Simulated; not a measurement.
**CaAlSiHO₅: O-17 NMR of the central transition**

Cell: an entry of the Crystallography Open Database (COD), ions relaxed with PBE at fixed cell.

Space group P2_12_12_1 (No. 19); a = 5.6830, b = 7.0550, c = 8.5420 Å.

| site | Wyckoff | site symmetry | x | y | z |
| --- | --- | --- | --- | --- | --- |
| Ca | 4a | 1 | 0.0292 | 0.3629 | 0.6647 |
| Al | 4a | 1 | 0.7436 | 0.2609 | 0.9954 |
| Si | 4a | 1 | 0.5122 | 0.6202 | 0.8105 |
| H | 4a | 1 | 0.0197 | 0.5255 | 0.9933 |
| O17 | 4a | 1 | 0.4895 | 0.4287 | 0.9295 |
| O21 | 4a | 1 | 0.5739 | 0.7891 | 0.9334 |
| O25 | 4a | 1 | 0.2657 | 0.6482 | 0.7111 |
| O29 | 4a | 1 | 0.7433 | 0.6122 | 0.6933 |
| O33 | 4a | 1 | 0.0047 | 0.3976 | 0.9349 |

One atom of each set is listed.

All values are calculated (DFT, r2SCAN, plane waves and PAW, scalar-relativistic, 500 eV cutoff, Γ-centred 4×3×3 k-points, Fermi–Dirac smearing 0.02 eV), not measured.

O-17 has I = 5/2 and Q = -25.58 mb (Pyykkö 2018); at 7.05 T its Larmor frequency is ν₀ = 40.7 MHz. Only the quadrupole interaction is simulated: positions count from each site's isotropic chemical shift, and shift anisotropy, dipolar and J coupling are left out.

Q: What does the O-17 spectrum (static powder) show for each site?

A: 

```json
{"site": "O17", "first shell": "1 Si at 1.70 Å, 2 Al at 1.95–2.04 Å; also 1 Ca at 2.49 Å", "C_Q (MHz)": "-4.13", "η": "0.76", "P_Q (MHz)": "4.51", "δ_QIS (ppm)": "-73.7", "breadth (kHz)": "22.2"}
{"site": "O21", "first shell": "1 Si at 1.63 Å; also 1 H at 1.48 Å, 2 Ca at 2.32–2.46 Å", "C_Q (MHz)": "-3.45", "η": "0.23", "P_Q (MHz)": "3.48", "δ_QIS (ppm)": "-43.7", "breadth (kHz)": "10.9"}
{"site": "O25", "first shell": "1 Si at 1.65 Å, 1 Al at 1.94 Å, angle 123°; also 2 Ca at 2.45–2.50 Å", "C_Q (MHz)": "-4.02", "η": "0.25", "P_Q (MHz)": "4.06", "δ_QIS (ppm)": "-59.6", "breadth (kHz)": "15.1"}
{"site": "O29", "first shell": "1 Si at 1.65 Å, 1 Al at 1.91 Å, angle 123°; also 2 Ca at 2.41–2.50 Å", "C_Q (MHz)": "-3.88", "η": "0.44", "P_Q (MHz)": "4.00", "δ_QIS (ppm)": "-58.1", "breadth (kHz)": "16.1"}
{"site": "O33", "first shell": "1 H at 1.03 Å, 2 Al at 1.84–1.86 Å; also 1 Ca at 2.33 Å", "C_Q (MHz)": "-4.81", "η": "0.63", "P_Q (MHz)": "5.12", "δ_QIS (ppm)": "-94.8", "breadth (kHz)": "27.9"}
```

δ_QIS = −(ν_Q²/30ν₀²)[I(I+1) − 3/4](1 + η²/3) × 10⁶ ppm with ν_Q = 3|C_Q|/[2I(2I−1)]; it falls as 1/B₀² in ppm, and the breadth as 1/B₀ in kHz.

At O21 V_zz points along its bond to Si (within 2°). At O33 V_zz points along its shortest bond, to H (within 10°).

The largest force is 0.4 eV/Å, so the atoms aren't at the calculated equilibrium and relaxing them would move these values. The entry's hydrogen positions were far off; the other atoms hardly move on relaxation.

Time and hardware: the run behind this (36 atoms in its input) took 2.6 min on one thread of Arm Neoverse V2. Command: `dft run input.yaml --threads 1 --pin off --max-ram 3072MiB --backend cpu --events-out ev --progress --plain --runs-dir out`. The host was shared, and the program was a development build.
